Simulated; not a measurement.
**Which functional gives which lattice for GdB$_{2}$?**

Starting cell:

```cif
data_structure
_symmetry_space_group_name_H-M 'P 1'
_symmetry_Int_Tables_number 1
_cell_length_a 3.3061
_cell_length_b 3.3061
_cell_length_c 3.9572
_cell_angle_alpha 90.000
_cell_angle_beta 90.000
_cell_angle_gamma 120.000
_cell_volume 37.46
loop_
_atom_site_label
_atom_site_type_symbol
_atom_site_fract_x
_atom_site_fract_y
_atom_site_fract_z
_atom_site_occupancy
Gd1 Gd 0.00000 0.00000 0.00000 1
B1 B 0.33333 0.66667 0.50000 1
B2 B 0.66667 0.33333 0.50000 1
```

Plane waves and PAW, scalar-relativistic (no spin–orbit coupling), 8×8×6 k-mesh. Spin-polarised, started with parallel moments of up to 7.8 μB. In the setting of the table the starting cell (space group P6/mmm) has 3.306 × 3.306 × 3.957 Å, angles 90.0 / 90.0 / 120.0°. Each functional was followed to zero pressure with shape and atoms relaxed, then fitted over four more volumes within ±4 % of it.

Problem. What cell, stiffness and gap does each give?

Solution. 
```json
{"functional": "LDA +U (Gd: 6.0 eV)", "V0 (Å³/atom)": "11.86", "cell": "3.248 × 3.248 × 3.895 Å, angles 90.0 / 90.0 / 120.0°", "B0 (GPa)": "174", "B′ from the pressures": "4.0", "gap on the mesh": "zero (metallic on this mesh)", "largest moment in an atom's sphere (μB)": "7.03", "cutoff (eV)": "420"}
{"functional": "PBE + D3(BJ) +U (Gd: 6.0 eV)", "V0 (Å³/atom)": "12.12", "cell": "3.271 × 3.271 × 3.925 Å, angles 90.0 / 90.0 / 120.0°", "B0 (GPa)": "161", "B′ from the pressures": "4.0", "gap on the mesh": "zero (metallic on this mesh)", "largest moment in an atom's sphere (μB)": "7.04", "cutoff (eV)": "420"}
{"functional": "r2SCAN + D4 +U (Gd: 4.0 eV)", "V0 (Å³/atom)": "12.37", "cell": "3.293 × 3.293 × 3.952 Å, angles 90.0 / 90.0 / 120.0°", "B0 (GPa)": "155", "B′ from the pressures": "5.2", "gap on the mesh": "zero (metallic on this mesh)", "largest moment in an atom's sphere (μB)": "7.11", "cutoff (eV)": "500"}
{"functional": "PBE + D4 +U (Gd: 6.0 eV)", "V0 (Å³/atom)": "12.12", "cell": "3.275 × 3.275 × 3.913 Å, angles 90.0 / 90.0 / 120.0°", "B0 (GPa)": "162", "B′ from the pressures": "4.0", "gap on the mesh": "zero (metallic on this mesh)", "largest moment in an atom's sphere (μB)": "7.04", "cutoff (eV)": "420"}
{"functional": "r2SCAN + rVV10 +U (Gd: 4.0 eV)", "V0 (Å³/atom)": "12.42", "cell": "3.297 × 3.297 × 3.959 Å, angles 90.0 / 90.0 / 120.0°", "B0 (GPa)": "154", "B′ from the pressures": "5.1", "gap on the mesh": "zero (metallic on this mesh)", "largest moment in an atom's sphere (μB)": "7.11", "cutoff (eV)": "500"}
```

The volumes span 4.7 %, from LDA +U (Gd: 6.0 eV) to r2SCAN + rVV10 +U (Gd: 4.0 eV), and the stiffness falls as the cell grows.

Caveats: filled bands differ between k-points; not tested for a lower state; only parallel moments were run, and the real order may differ; state of the open shells carried from another run; the cell was built on a prototype listed for this compound, which may not be its ambient form.

Points behind the fit for PBE + D4 +U (Gd: 6.0 eV):

```tsv
V (Å³/atom)	E − Emin (meV/atom)	P (GPa)
11.631	10.47	7.15
11.874	2.56	3.40
12.116	0.00	-0.01
12.358	2.40	-3.10
12.601	9.21	-5.88
```

Time and hardware: 33 of the runs behind this (inputs of 3 atoms) took 1.5 to 17 s of wall time each (median 5.2 s), on 4 threads of Arm Neoverse V1. Among them: PBE+U single point (2 runs), 1.5 to 1.7 s each; LDA+U fixed-volume relaxation (6 runs), 3.4 to 4.9 s each; PBE+U fixed-volume relaxation, 5.6 s. Launch command: `dft run input.yaml --threads 4 --pin off --max-ram 6144MiB --backend cpu --events-out ev --progress --plain --runs-dir out`. Each time covers all that its run computed. The hosts were shared, and the program was a development build.
